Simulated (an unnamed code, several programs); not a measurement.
ZnCdS₂ as one 4-atom ordering (P3m1) on the wurtzite lattice, relaxed with PBE in the unnamed code (plane waves, PAW): it is trigonal, P3m1 (No. 156); conventional cell a = 4.006 Å, c = 6.625 Å, 23.01 Å³ an atom. Zn has 4 S at 2.35–2.42 Å; Cd has 4 S at 2.52–2.56 Å; S has 1 Zn at 2.35 Å and 3 Cd at 2.52 Å; S has 3 Zn at 2.42 Å and 1 Cd at 2.56 Å. The cell was then scaled with its shape and fractional coordinates held, which makes it stiffer than a relaxed compression. Note: simulated data, non-magnetic, for a generated structure that need not be the stable one.

```csv
V (Å³/atom),E (meV/atom)
21.634,17.54
23.015,0.00
23.705,3.67
24.396,13.99
```

(1) Pass a cubic E = c₀ + c₁u + c₂u² + c₃u³, with u = V − 23.188 Å³, through these points.

(2) Where is the minimum, and what bulk modulus follows?

(3) Predict the energy and the pressure at the withheld volume, 22.324 Å³.

Answers

(1) c₀ = 0.23, c₁ = +2.718, c₂ = 7.940, c₃ = -0.6292 (meV and Å³).

(2) dE/du = 0 at u = -0.168, so V₀ = 23.02 Å³. B = V₀ d²E/dV² = 23.02 × (2c₂ + 6c₃u) = 23.02 × 16.513 = 380 meV/Å³, and 1 meV/Å³ is 0.16022 GPa: 61 GPa. A third-order Birch-Murnaghan fit to all five points gives 23.02 Å³ and 60 GPa.

(3) With u = -0.864: E ≈ 4.21 meV and P = −dE/dV ≈ +1.99 GPa. The run gives 4.15 meV and, from its stress, +1.98 GPa.

Timing: 5 of the runs behind this (PBE single point; inputs of 4 atoms) took 2.8 to 3.1 s of wall time each (median 3 s), on 2 threads of Arm Neoverse V1. Launch command: `dft run input.yaml --threads 2 --pin off --max-ram 2764MiB --backend cpu --events-out ev --progress --plain --runs-dir out`. The hosts were shared, and the unnamed code was a development build.
